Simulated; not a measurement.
Theory: DFT PBE, scalar-relativistic, plane waves, PAW. Settings: cutoff 420 eV, Γ-centred meshes spaced at most about 0.3 Å⁻¹, and about 0.25 Å⁻¹ or finer for metals (2π included), Gaussian smearing. No spin polarisation in the final relaxations.

Temperature and zero-point effects are left out.

Two forms of Pd₂Pt were relaxed alike.

A.

```xyz
3
Lattice="0.0000 3.0341 3.0341 3.0341 0.0000 3.0341 3.0341 3.0341 0.0000" Properties=species:S:1:pos:R:3 pbc="T T T"
Pd    1.5171    1.5171    1.5171
Pd    4.5512    4.5512    4.5512
Pt    0.0000    0.0000    0.0000
```

B.

```xyz
3
Lattice="4.5135 0.0000 0.0000 -2.2568 3.9088 0.0000 0.0000 0.0000 2.6661" Properties=species:S:1:pos:R:3 pbc="T T T"
Pd    0.0000    2.6059    1.3330
Pd    2.2568    1.3029    1.3330
Pt    0.0000    0.0000    0.0000
```

Question: Which would you expect to be lower, and how large is the difference?

Answer: B is lower, by 293 meV/atom. A has the fluorite type, space group Fm-3m (No. 225), 18.6 Å³/atom and no gap on its mesh; B has space group P6/mmm (No. 191), 15.7 Å³/atom and no gap. Counting all near atoms (those within 1.25 times the shortest distance at each site; a plus sign parts nearer from farther groups), A has Pd 4+6, Pt 8 and B has Pd 11, Pt 14. The denser one is the lower, and pressure would at first widen the difference. Even the lower one lies +0.12 eV/atom against the reference forms of the elements (uncorrected), so neither is stable at this level. In A, around Pd lie 4 Pt at 2.63 Å and 6 Pd at 3.03 Å; around Pt lie 8 Pd at 2.63 Å. In B, around Pd lie 5 Pd at 2.61–2.67 Å and 6 Pt at 2.93 Å; Pt is surrounded by 2 Pt at 2.67 Å and 12 Pd at 2.93 Å. Both come from invented guesses.

These runs have no spin–orbit coupling, which can matter for Pt. A magnetic state wasn't ruled out in cells without spin, among them P6/mmm. Cells relaxed within their symmetry can be saddle points.

Of two of the runs behind this (PBE cell relaxation; inputs of 3 atoms), the shorter took 20 s of wall time and the longer 31 s, on one thread of Intel Xeon 6975P-C (Granite Rapids). Launch command: `dft run input.yaml --threads 1 --pin off --max-ram 2560MiB --backend cpu --events-out ev --progress --plain --runs-dir out`. The hosts were shared with other jobs. The program was a development build.
